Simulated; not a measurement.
**CuO under changes of volume**

One of the cells (9.699 Å³/atom); the others are scaled copies at fixed shape and fractional positions:

```xyz
4
Lattice="3.1795 0.0000 0.0000 -1.5898 2.7536 0.0000 0.0000 0.0000 4.4315" Properties=species:S:1:pos:R:3 pbc="T T T"
Cu    0.0000    0.0000    0.0000
Cu    0.0000    0.0000    2.2157
O     0.0000    1.8357    1.1079
O     1.5898    0.9179    3.3236
```

Measurements of this composition are mostly on another form, of space group No. 15.

```yaml
Program: an electronic-structure code
Functional: PBE
Potentials_or_basis: built-in PAW
Cutoff: "420 eV (not typed: the program's choice for these potentials)"
k_mesh: 10 × 10 × 6
Occupations: fermi-dirac, width 0.05 eV
Spin: no spin polarisation
```

| volume (Å³/atom) | energy over the lowest point (meV/atom) | pressure (GPa) |
| --- | --- | --- |
| 9.117 | 52.07 | 20.0 |
| 9.311 | 31.10 | 14.9 |
| 9.505 | ? | ? |
| 9.699 | 6.14 | 6.2 |
| 9.893 | 0.98 | 2.6 |
| 10.087 | 0.00 | -0.7 |
| 10.281 | 2.76 | -3.7 |

Question: What does the run at 9.505 Å³/atom give?

Answer: Energy over the lowest point 16.00 meV/atom; pressure 10.3 GPa.

Worked out: A Birch-Murnaghan fit of order 3 (a polynomial in V^(-2/3)) to the other rows has its minimum at 10.04 Å³/atom with B0 = V·E''(V) = 164 GPa and B' = 4.8 at fixed shape and positions, which overstates the stiffness. It gives 16.00 meV/atom at 9.505 Å³/atom, against the run's 16.00, and -dE/dV = 10.2 GPa, against 10.3.

Energies are extrapolated to zero smearing.

Caveats: the run has no spin polarisation.

Run times: 7 timed runs behind this (PBE single point; inputs of 4 atoms) took 2.7 to 3.8 s of wall time each (median 3.5 s), on 2 threads of Intel Xeon Platinum 8259CL (Skylake/Cascade Lake). Launch command: `dft run input.yaml --threads 2 --pin off --max-ram 5632MiB --backend cpu --events-out ev --progress --plain --runs-dir out`. The hosts were shared, so the times are rough. The program was a development build.
